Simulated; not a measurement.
Molecular dynamics on a 2×2×2 supercell (24 atoms) of Mg2Ge (antifluorite), relaxed with r2SCAN. Forces come from r2SCAN in a plane-wave code: constant energy and volume (NVE), velocities drawn at 200 K, steps of 3 fs. Spin polarisation is off, nuclei are classical, and the run is far too short for thermal averages.

```yaml
crystal:
  lattice:
    - [0.0, 6.3662024729, 6.3662024729]
    - [6.3662024729, 0.0, 6.3662024729]
    - [6.3662024729, 6.3662024729, 0.0]
  atoms:
    - { symbol: Ge, position: [0.0, 0.0, 0.0] }
    - { symbol: Mg, position: [0.125, 0.125, 0.125] }
    - { symbol: Mg, position: [0.375, 0.375, 0.375] }
    - { symbol: Ge, position: [0.0, 0.0, 0.5] }
    - { symbol: Mg, position: [0.125, 0.125, 0.625] }
    - { symbol: Mg, position: [0.375, 0.375, 0.875] }
    - { symbol: Ge, position: [0.0, 0.5, 0.0] }
    - { symbol: Mg, position: [0.125, 0.625, 0.125] }
    - { symbol: Mg, position: [0.375, 0.875, 0.375] }
    - { symbol: Ge, position: [0.0, 0.5, 0.5] }
    - { symbol: Mg, position: [0.125, 0.625, 0.625] }
    - { symbol: Mg, position: [0.375, 0.875, 0.875] }
    - { symbol: Ge, position: [0.5, 0.0, 0.0] }
    - { symbol: Mg, position: [0.625, 0.125, 0.125] }
    - { symbol: Mg, position: [0.875, 0.375, 0.375] }
    - { symbol: Ge, position: [0.5, 0.0, 0.5] }
    - { symbol: Mg, position: [0.625, 0.125, 0.625] }
    - { symbol: Mg, position: [0.875, 0.375, 0.875] }
    - { symbol: Ge, position: [0.5, 0.5, 0.0] }
    - { symbol: Mg, position: [0.625, 0.625, 0.125] }
    - { symbol: Mg, position: [0.875, 0.875, 0.375] }
    - { symbol: Ge, position: [0.5, 0.5, 0.5] }
    - { symbol: Mg, position: [0.625, 0.625, 0.625] }
    - { symbol: Mg, position: [0.875, 0.875, 0.875] }
kpoints:
  mp_grid: { grid: [2, 2, 2] }
hamiltonian:
  xc: r2scan
scf:
  occupations: { method: fermi_dirac, width: 0.02 }
md:
  ensemble: nve
  temperature: 200
  timestep: 3.0
  n_steps: 30
  initial_velocities: maxwell_boltzmann
  seed: 1189
```

Run as `dft run input.yaml --threads 4 --pin off --max-ram 3686MiB --backend cpu --events-out ev --progress --plain --runs-dir out`. It ended after 7.6 min on 4 threads of AMD EPYC (Zen 3), with other jobs on the host; peak host memory 3.2 GiB.

| step | t (fs) | T (K) | free energy F from step 0 (meV/atom) | kinetic energy (meV/atom) | largest force (eV/Å) |
| --- | --- | --- | --- | --- | --- |
| 0 | 0 | 200 | 0.0 | 24.8 | 0.00 |
| 1 | 3 | 197 | 0.4 | 24.4 | 0.13 |
| 2 | 6 | 187 | 1.6 | 23.2 | 0.26 |
| 3 | 9 | 172 | 3.5 | 21.3 | 0.38 |
| 4 | 12 | 152 | 5.9 | 18.9 | 0.49 |
| 5 | 15 | 130 | 8.7 | 16.1 | 0.59 |
| 6 | 18 | 107 | 11.5 | 13.3 | 0.67 |
| 7 | 21 | 86 | 14.2 | 10.6 | 0.73 |

The temperature goes from 200 K to 86 K in 21 fs. The atoms start on their lattice sites with kinetic energy alone, so much of it first passes into potential energy. The conserved energy stays within 0.07 meV an atom. By the last step the atoms have moved 0.07 Å in the root mean square, the drift of the whole cell taken out, 0.15 Å at most. The job's limit cut the run after 7 of 30 steps.

Positions (Å) and forces (eV/Å) at step 7:
```
Ge  -0.013  -0.020  -0.007     0.091   0.164  -0.001
Mg   1.526   1.594   1.664     0.105   0.005  -0.367
Mg   4.747   4.749   4.731     0.168   0.151   0.374
Ge   3.224   3.182   0.010    -0.323   0.100   0.125
Mg   4.767   4.852   1.676     0.271  -0.257  -0.548
Mg   8.015   7.929   4.836    -0.437   0.017  -0.310
Ge   3.183   0.004   3.190     0.034   0.264  -0.188
Mg   4.764   1.631   4.789     0.253  -0.116   0.068
Mg   8.026   4.772   7.934    -0.380  -0.031  -0.040
Ge   6.366   3.221   3.181     0.040  -0.317  -0.031
Mg   8.056   4.694   4.695    -0.519   0.188   0.476
Mg  11.151   7.981   7.974    -0.024  -0.011  -0.073
Ge  -0.042   3.167   3.201     0.134   0.239  -0.026
Mg   1.557   4.789   4.717    -0.039  -0.165   0.291
Mg   4.761   7.990   7.959     0.197  -0.058   0.000
Ge   3.210   6.358   3.184    -0.218   0.218   0.076
Mg   4.730   8.038   4.846     0.407  -0.366  -0.252
Mg   7.983  11.157   8.029    -0.182  -0.087  -0.569
Ge   3.149   3.119   6.377     0.255   0.612  -0.030
Mg   4.783   4.829   7.944     0.150  -0.214  -0.122
Mg   7.983   7.928  11.086    -0.230   0.050   0.300
Ge   6.382   6.364   6.341    -0.118  -0.175  -0.012
Mg   7.962   7.932   7.864    -0.170  -0.009   0.438
Mg  11.065  11.202  11.080     0.535  -0.203   0.423
```
